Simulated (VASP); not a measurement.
# InSe with PBEsol + D3(BJ): from relaxation to properties

Aim: relax InSe, then compute properties on the relaxed cell. The steps: full relaxation (PBEsol + D3(BJ)), second relaxation, single point with fields (PBEsol + D3(BJ)), band structure (PBEsol + D3(BJ)), density of states (PBEsol + D3(BJ)), zone-centre phonons (PBEsol + D3(BJ)), independent-particle dielectric function (PBEsol + D3(BJ)), band structure (PBEsol + D3(BJ) + SOC), band structure (HSE06) and band structure (TB-mBJ). The start is a cell from a database of measured crystal structures.

Method: PBEsol with D3(BJ); plane waves and PAW (In_d, Se), in the first sound run; inputs show where later runs differ, in VASP 6.6.1.

The database entry behind the starting cell differs from later determinations by our own check (c about 1.5 % long), so it need not match the best structure at ambient conditions.

## Step 1: Starting point

Before any relaxation, the start is as follows. Symmetry: R3m, No. 160, trigonal system. Conventional cell: a = 4.000 Å, b = 4.000 Å, c = 25.320 Å, α = 90.00°, β = 90.00°, γ = 120.00°. Nearest to In lie 3 Se at 2.64 Å and 1 In at 2.82 Å. In has 3 Se at 2.63 Å and 1 In at 2.82 Å nearest. Nearest to Se lie 3 In at 2.64 Å. Nearest to Se lie 3 In at 2.63 Å. Farther neighbours and most contacts between anions are not listed.

As a file:

```cif
data_structure
_symmetry_space_group_name_H-M 'R3m:H'
_symmetry_Int_Tables_number 160
_cell_length_a 4.0000
_cell_length_b 4.0000
_cell_length_c 25.3200
_cell_angle_alpha 90.000
_cell_angle_beta 90.000
_cell_angle_gamma 120.000
_cell_volume 350.84
loop_
_atom_site_label
_atom_site_type_symbol
_atom_site_symmetry_multiplicity
_atom_site_Wyckoff_symbol
_atom_site_fract_x
_atom_site_fract_y
_atom_site_fract_z
_atom_site_occupancy
In1 In 3 a 0.00000 0.00000 0.00000 1
In2 In 3 a 0.00000 0.00000 0.11140 1
Se1 Se 3 a 0.33333 0.66667 0.28317 1
Se2 Se 3 a 0.66667 0.33333 0.16143 1
```

## Step 2: Full relaxation (PBEsol + D3(BJ))

Properties are meant for the cell that this level of theory prefers, so cell and atoms are relaxed first (ISIF = 3) until forces and stress are small; EDIFFG sets the threshold. PBEsol restores the gradient expansion of exchange and is tuned for the cells of solids. A dispersion term adds the long-range attraction that semilocal functionals lack. D3 with Becke-Johnson damping keeps a finite attraction at short range.

File INCAR:

```
SYSTEM = InSe
PREC = Accurate
ENCUT = 400
EDIFF = 1E-06
NELM = 100
ISMEAR = 0
SIGMA = 0.05
LREAL = .FALSE.
ALGO = Normal
GGA = PS
IVDW = 12
NBANDS = 25
LORBIT = 11
LWAVE = .FALSE.
LCHARG = .FALSE.
KPAR = 4
IBRION = 2
NSW = 60
ISIF = 3
EDIFFG = -0.01
```

File POSCAR:

```
InSe
1.0
   -4.0000000000      0.0000000000      0.0000000000
    2.0000000000     -3.4641016152      0.0000000000
    2.0000000000      1.1547005384      8.4400000000
In Se
2 2
Direct
    0.0000000000      0.0000000000      0.0000000000
    0.2228000000      0.1114000000      0.3342000000
    0.2330000000      0.6165000000      0.8495000000
    0.6562000000      0.8281000000      0.4843000000
```

File KPOINTS:

```
Automatic mesh
0
Gamma
6 6 6
0 0 0
```

PAW data sets: In_d and Se (PBE family, release 64).

Started as:

```console
mpirun -np 4 vasp_std
```

Log:

```text
[banner, memory and clock lines left out]
running    4 mpi-ranks, on    1 nodes
 distrk:  each k-point on    1 cores,    4 groups
 distr:  one band on    1 cores,    1 groups

 POSCAR found type information on POSCAR InSe
 POSCAR found :  2 types and       4 ions
|                                                                             |
|               ----> ADVICE to this user running VASP <----                  |
|                                                                             |
|     You enforced a specific xc type in the INCAR file but a different       |
|     [... a line on the potential file left out ...]
|     I HOPE YOU KNOW WHAT YOU ARE DOING!                                     |
|                                                                             |

 LDA part: xc-table for (Slater+PW92), standard interpolation
 POSCAR, INCAR and KPOINTS ok, starting setup
 FFT: planning ... GRIDC
 FFT: planning ... GRID_SOFT
 FFT: planning ... GRID
 WAVECAR not read
 entering main loop
       N       E                     dE             d eps       ncg     rms          rms(c)
DAV:   1     0.303071771778E+03    0.30307E+03   -0.15070E+04  1600   0.139E+03
DAV:   2     0.170581678866E+02   -0.28601E+03   -0.28030E+03  1647   0.358E+02
DAV:   3    -0.148099861522E+02   -0.31868E+02   -0.31269E+02  2094   0.137E+02
DAV:   4    -0.159929003452E+02   -0.11829E+01   -0.11810E+01  1831   0.292E+01
DAV:   5    -0.160482068342E+02   -0.55306E-01   -0.55300E-01  2686   0.562E+00    0.652E+00
DAV:   6    -0.156158798346E+02    0.43233E+00   -0.93220E-01  2183   0.167E+01    0.393E+00
DAV:   7    -0.155845147655E+02    0.31365E-01   -0.34567E-01  2259   0.477E+00    0.110E+00
DAV:   8    -0.155809378395E+02    0.35769E-02   -0.32355E-02  2441   0.209E+00    0.551E-01
DAV:   9    -0.155810448871E+02   -0.10705E-03   -0.47002E-03  1939   0.501E-01    0.136E-01
DAV:  10    -0.155810683097E+02   -0.23423E-04   -0.32175E-04  2216   0.137E-01    0.686E-02
DAV:  11    -0.155811281337E+02   -0.59824E-04   -0.12348E-04  1934   0.109E-01    0.187E-02
DAV:  12    -0.155811241428E+02    0.39909E-05   -0.15517E-05  2553   0.507E-02    0.128E-02
DAV:  13    -0.155811263887E+02   -0.22459E-05   -0.36775E-06  1444   0.114E-02    0.629E-03
DAV:  14    -0.155811268116E+02   -0.42285E-06   -0.13639E-06  1361   0.165E-02
   1 F= -.16737552E+02 E0= -.16737552E+02  d E =-.167376E+02
 curvature:   0.00 expect dE= 0.000E+00 dE for cont linesearch  0.000E+00
 trial: gam= 0.00000 g(F)=  0.952E-02 g(S)=  0.419E-01 ort = 0.000E+00 (trialstep = 0.100E+01)
 search vector abs. value=  0.515E-01
 bond charge predicted
       N       E                     dE             d eps       ncg     rms          rms(c)
DAV:   1    -0.160215279296E+02   -0.44040E+00   -0.14159E+01  1954   0.533E+01    0.466E+00
DAV:   2    -0.156255957519E+02    0.39593E+00   -0.13649E+00  1952   0.203E+01    0.154E+00
DAV:   3    -0.155657019367E+02    0.59894E-01   -0.24520E-01  2352   0.729E+00    0.848E-01
DAV:   4    -0.155641687861E+02    0.15332E-02   -0.20120E-02  1870   0.916E-01    0.452E-01
DAV:   5    -0.155629800697E+02    0.11887E-02   -0.23748E-03  2323   0.870E-01    0.260E-01
DAV:   6    -0.155629080676E+02    0.72002E-04   -0.64145E-04  2222   0.202E-01    0.909E-02
DAV:   7    -0.155629189180E+02   -0.10850E-04   -0.58165E-05  2142   0.668E-02    0.405E-02
DAV:   8    -0.155629204843E+02   -0.15662E-05   -0.82484E-06  1802   0.204E-02    0.110E-02
DAV:   9    -0.155629197022E+02    0.78206E-06   -0.13759E-06  1196   0.141E-02
   2 F= -.16763079E+02 E0= -.16763079E+02  d E =-.255266E-01
[... from here on, the cycles between the ionic steps are left out ...]
   3 F= -.16763115E+02 E0= -.16763115E+02  d E =-.255623E-01
   4 F= -.16767794E+02 E0= -.16767794E+02  d E =-.467939E-02
   5 F= -.16767852E+02 E0= -.16767852E+02  d E =-.473760E-02
   6 F= -.16772441E+02 E0= -.16772441E+02  d E =-.458837E-02
   7 F= -.16776502E+02 E0= -.16776502E+02  d E =-.864980E-02
   8 F= -.16776880E+02 E0= -.16776880E+02  d E =-.902757E-02
   9 F= -.16781012E+02 E0= -.16781012E+02  d E =-.413203E-02
  10 F= -.16781857E+02 E0= -.16781857E+02  d E =-.497735E-02
  11 F= -.16784241E+02 E0= -.16784241E+02  d E =-.238370E-02
  12 F= -.16786118E+02 E0= -.16786118E+02  d E =-.426024E-02
  13 F= -.16786164E+02 E0= -.16786164E+02  d E =-.430642E-02
  14 F= -.16786471E+02 E0= -.16786471E+02  d E =-.306850E-03
  15 F= -.16786531E+02 E0= -.16786531E+02  d E =-.367049E-03
  16 F= -.16786532E+02 E0= -.16786532E+02  d E =-.367838E-03
 curvature:  -0.54 expect dE=-0.118E-04 dE for cont linesearch -0.255E-08
 trial: gam= 0.02320 g(F)=  0.166E-04 g(S)=  0.556E-05 ort =-0.198E-05 (trialstep = 0.644E+00)
 search vector abs. value=  0.225E-04
 bond charge predicted
       N       E                     dE             d eps       ncg     rms          rms(c)
DAV:   1    -0.155502891615E+02    0.20059E-03   -0.11015E-03  2399   0.321E-01    0.285E-02
DAV:   2    -0.155502803710E+02    0.87905E-05   -0.49493E-05  2484   0.916E-02    0.935E-03
DAV:   3    -0.155502786068E+02    0.17642E-05   -0.49687E-06  1718   0.308E-02    0.360E-03
DAV:   4    -0.155502787304E+02   -0.12357E-06   -0.58275E-07   873   0.886E-03
  17 F= -.16786542E+02 E0= -.16786542E+02  d E =-.109038E-04
 trial-energy change:   -0.000011  1 .order   -0.000010   -0.000014   -0.000006
 step:   1.1832(harm=  1.1832)  dis= 0.00086  next Energy=   -16.786545 (dE=-0.131E-04)
 reached required accuracy - stopping structural energy minimisation
```

The job ended after 4.2 min (4 MPI ranks of AMD EPYC 7R43, shared host; peak memory 0.92 GiB).

The logs omit lines about the potential files and the build; timing stands in the text.

Parts of OUTCAR (step 2):

```text
ion  position               nearest neighbor table
   1  0.000  0.000  0.000-   3 2.64   3 2.64   3 2.64   2 2.82
   2  0.223  0.111  0.334-   4 2.63   4 2.63   4 2.63   1 2.82
   3  0.233  0.617  0.849-   1 2.64   1 2.64   1 2.64
   4  0.656  0.828  0.484-   2 2.63   2 2.63   2 2.63

  LATTYP: Found a trigonal (rhomboedric) cell.
 ALAT       =     8.7502533297
 COS(alpha) =     0.8955162542

 Subroutine GETGRP returns: Found  6 space group operations
 (whereof  6 operations were pure point group operations)

The static configuration has the point symmetry C_3v.

 Found     32 irreducible k-points:

   k-points           NKPTS =     32   k-points in BZ     NKDIM =     32   number of bands    NBANDS=     25

   dimension x,y,z NGX =    28 NGY =   28 NGZ =   60
   dimension x,y,z NGXF=    56 NGYF=   56 NGZF=  120

   ENCUT  =  400.0 eV  29.40 Ry    5.42 a.u.   6.52  6.52 14.27*2*pi/ulx,y,z

   NELECT =      38.0000    total number of electrons

 k-points in reciprocal lattice and weights: Automatic mesh
   0.00000000  0.00000000  0.00000000       0.005
   0.16666667  0.00000000 -0.00000000       0.028
   0.33333333 -0.00000000 -0.00000000       0.028
   0.50000000  0.00000000 -0.00000000       0.014
   0.00000000  0.16666667  0.00000000       0.028
   0.16666667  0.16666667  0.00000000       0.056
   0.33333333  0.16666667 -0.00000000       0.056
   0.00000000  0.33333333  0.00000000       0.028
   0.16666667  0.33333333 -0.00000000       0.056
[...]
0.16666667  0.16666667  0.33333333       0.028
   0.00000000  0.00000000  0.50000000       0.005

 Edisp (eV)   -1.23604

 average (electrostatic) potential at core
       1 -96.4225       2 -96.4201       3 -53.4628       4 -53.4643

 E-fermi :   4.8522

 k-point     1 :       0.0000    0.0000    0.0000
  band No.  band energies     occupation
    ...
     15       2.8310      2.00000
     16       3.2216      2.00000
     17       3.2216      2.00000
     18       3.4638      2.00000
     19       3.4638      2.00000
     20       6.6133      0.00000
     21       6.7562      0.00000
     22       8.9812      0.00000
     23       8.9812      0.00000
     24       9.5579      0.00000
    ...

 k-point     2 :       0.1667    0.0000   -0.0000
  band No.  band energies     occupation
    ...
     15       1.7405      2.00000
     16       2.8069      2.00000
     17       2.8203      2.00000
     18       3.2464      2.00000
     19       3.6209      2.00000
     20       6.6644      0.00000
     21       7.3522      0.00000
     22       8.3794      0.00000
     23       9.2138      0.00000
     24       9.3022      0.00000
    ...

 k-point     3 :       0.3333   -0.0000   -0.0000
  band No.  band energies     occupation
    ...
     15       0.5723      2.00000
     16       2.2015      2.00000
     17       2.3181      2.00000
     18       2.8338      2.00000
     19       3.6208      2.00000
     20       6.0124      0.00000
     21       6.4369      0.00000
     22       8.3258      0.00000
     23       8.6631      0.00000
     24       9.0142      0.00000
    ...

 Edisp (eV)   -1.23626

  Total       0.01466     0.01466    -0.01423    -0.00000    -0.00000    -0.00000
  in kB       0.21429     0.21429    -0.20800    -0.00000    -0.00000    -0.00000
  external pressure =        0.07 kB  Pullay stress =        0.00 kB

  energy-cutoff  :      400.00
  volume of cell :      109.63
      direct lattice vectors                 reciprocal lattice vectors
    -3.963115890  0.000000000  0.000000000    -0.252326712 -0.145680895  0.082714082
     1.981557945 -3.432159039 -0.000000000     0.000000000 -0.291361790  0.041357041
     1.981557945  1.144053013  8.059893203     0.000000000 -0.000000000  0.124071123

 POSITION                                       TOTAL-FORCE (eV/Angst)
 -----------------------------------------------------------------------------------
      0.00000     -2.28811      8.03201         0.000000     -0.000000     -0.002379
      0.00000     -0.00000      2.72154        -0.000000     -0.000000     -0.002370
      1.98156     -1.14405      6.74027         0.000000      0.000000      0.007982
      0.00000     -2.28811      4.00997        -0.000000     -0.000000     -0.003233
 -----------------------------------------------------------------------------------
    total drift:                                0.000016      0.000010      0.000129

  FREE ENERGIE OF THE ION-ELECTRON SYSTEM (eV)
  ---------------------------------------------------
  free  energy   TOTEN  =       -16.7865424761 eV

  energy  without entropy=      -16.7865424675  energy(sigma->0) =      -16.78654247

 reached required accuracy - stopping structural energy minimisation

 total charge
# of ion       s       p       d       tot
------------------------------------------
    1        0.860   0.695   9.887  11.443
    2        0.860   0.699   9.887  11.446
    3        1.478   2.329   0.026   3.833
    4        1.477   2.331   0.027   3.835
--------------------------------------------------
tot          4.676   6.054  19.828  30.558

[... 3 further parts left out ...]
```

CONTCAR:

```
InSe
   1.00000000000000
    -3.9631158903340036    0.0000000000000000    0.0000000000000000
     1.9815579451670018   -3.4321590392315069   -0.0000000000000000
     1.9815579451670018    1.1440530130771691    8.0598932025407084
  In              Se
     2     2
Direct
     0.9976936643057036    0.9988468321528520    0.9965404964585556
     0.2251099245363650    0.1125549622681861    0.3376648868045513
     0.2241818392188369    0.6120909196094220    0.8362727588282587
     0.6650145719390892    0.8325072859695447    0.4975218579086336
```

The gap is read on the k-mesh alone, so it is an upper bound where the band edges lie off the mesh. The PAW data sets were made with PBE, which is usual practice but a small mismatch for other functionals. The run keeps the 6 symmetry operations of its start, so it cannot find a distortion of lower symmetry.

Step by step:

```
step  energy less that of the first step (eV)  largest force (eV/Å)  pressure (GPa)  volume (Å³)
   1                                   0.0000                0.3075           -1.38       116.95
   2                                  -0.0255                0.2724            0.29       112.74
   3                                  -0.0256                0.2663            0.23       112.88
   4                                  -0.0302                0.1432           -0.13       112.85
   5                                  -0.0303                0.1751           -0.17       112.84
   6                                  -0.0349                0.1464           -0.18       112.31
   7                                  -0.0389                0.0743           -0.14       110.72
   8                                  -0.0393                0.0893           -0.15       111.08
   9                                  -0.0435                0.0480            0.26       109.95
  10                                  -0.0443                0.0845            0.57       109.16
  11                                  -0.0467                0.0557            0.42       109.23
  12                                  -0.0486                0.0649            0.17       109.34
  13                                  -0.0486                0.0740            0.11       109.36
  14                                  -0.0489                0.0348            0.03       109.53
  15                                  -0.0490                0.0151           -0.01       109.64
  16                                  -0.0490                0.0149           -0.01       109.65
  17                                  -0.0490                0.0080            0.01       109.63
```

```
conventional cell, symmetrised  before   after  change
                         a (Å)   4.000   3.963  -0.9 %
                         b (Å)   4.000   3.963  -0.9 %
                         c (Å)  25.320  24.180  -4.5 %
              volume (Å³/atom)   29.24   27.41  -6.3 %
```

The atoms that moved most (Å, as changes of fractional coordinates times the final cell):

```
atom     dx     dy      dz  length
 Se3  0.000  0.000  -0.107   0.107
 Se4  0.000  0.000   0.107   0.107
 In2  0.000  0.000   0.028   0.028
 In1  0.000  0.000  -0.028   0.028
```

The relaxed structure:

```xyz
4
Lattice="-3.9631 0.0000 0.0000 1.9816 -3.4322 0.0000 1.9816 1.1441 8.0599" Properties=species:S:1:pos:R:3 pbc="T T T"
In    0.0000    0.0000   -0.0279
In    0.0000    0.0000    2.7215
Se    1.9816   -1.1441    6.7403
Se    0.0000   -2.2881    4.0100
```

Numbers from this step:

* electrons: 38
* bands: 25
* irreducible k-points: 32
* symmetry operations: 6
* free energy (TOTEN): -16.79 eV
* Fermi energy: 4.852 eV
* pressure: 0.007353 GPa
* metallic: no
* valence top at k: 0, 0, 0.5
* conduction bottom at k: 0, 0, 0.5
* least direct gap at k: 0, 0, 0.5
* SCF cycles over all ionic steps: 114
* gap on the k-mesh: 0.3212 eV
* least direct gap on the k-mesh: 0.3212 eV

It ends with a largest force of 0.008 eV/Å and a pressure of 0.01 GPa. The volume lies -6.3 % from that of the database's start, which holds the thermal and zero-point expansion of its experiment.

(Part 1 of 6 ends here.)

[Lines on the potential files, build, host, timing and source positions are cut from VASP's logs without a mark.]

[Logs are printed without paths, hosts, clocks, repeated set-up lines and the standing remarks that a program may print on its own settings, such as how far it seeks lower states.]

[Hosts, paths, dates, database ids (printed as entryN), source tags and the programs' standing remarks are cut or masked in the printed files.]

[A measured line is paired with the nearest computed mode of its activity, which favours agreement.]

[In band tables of VASP the shares of atoms and orbitals are scaled to a sum of 1 inside the atoms' spheres.]
